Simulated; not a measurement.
**Cr2C: from a trial structure to a relaxed crystal**

Theory: DFT PBE, scalar-relativistic, plane waves, PAW. Cutoff 420 eV, Γ-centred k mesh, Gaussian smearing, no spin polarisation in the final step.

The start puts Cr2C on the MoSi2 (C11b) structure type (I4/mmm, No. 139), with C in place of Mo, Cr in place of Si, at a guessed volume.

```yaml
crystal:
  lattice:
    - [-1.42769, 1.42769, 3.50231]
    - [1.42769, -1.42769, 3.50231]
    - [1.42769, 1.42769, -3.50231]
  atoms:
    - { symbol: Cr, position: [0.66500, 0.66500, 0.00000] }
    - { symbol: Cr, position: [0.33500, 0.33500, 0.00000] }
    - { symbol: C, position: [0.00000, 0.00000, 0.00000] }
```

Cell and atoms relax at zero pressure; the relaxation can't lower the symmetry of the start. After a coarse first stage the cell is made exact in the group found at 0.06 Å.

Formation energies are uncorrected and refer to the elements' standard structures at the same level.

**Question.** What does it relax into?

**Answer.** It keeps I4/mmm (No. 139). The result has the MoSi2 (C11b) structure. Conventional cell: a = 2.543 Å, c = 8.655 Å. Cr is coordinated by 4 C at 2.12 Å, 1 Cr at 2.26 Å, 4 Cr at 2.54 Å and 4 Cr at 2.74 Å; C has 8 Cr at 2.12 Å and 4 C at 2.54 Å.

```
Cr C
1.0
    -1.27125    1.27125    4.32764
     1.27125   -1.27125    4.32764
     1.27125    1.27125   -4.32764
Cr C
2 1
Direct
  0.63076 0.63076 0.00000
  0.36924 0.36924 0.00000
  0.00000 0.00000 0.00000
```

**Question.** What are its volume, energy, density and gap?

**Answer.** The volume per atom is 9.33 Å³, the density is 6.89 g/cm³ and the energy over the elements is 0.30 eV/atom. The gap on the 26×26×26 mesh is 0 eV (a metal).

The final run used a 26×26×26 mesh on its 3-atom cell and 0.10 eV smearing. The k mesh leaves about 4 meV/atom of noise in metals. Symmetry constrained the relaxation, so the result can be a saddle point.

Cost: 3 runs of about 3 core-minutes in all, on Arm Neoverse V2 (shared hosts).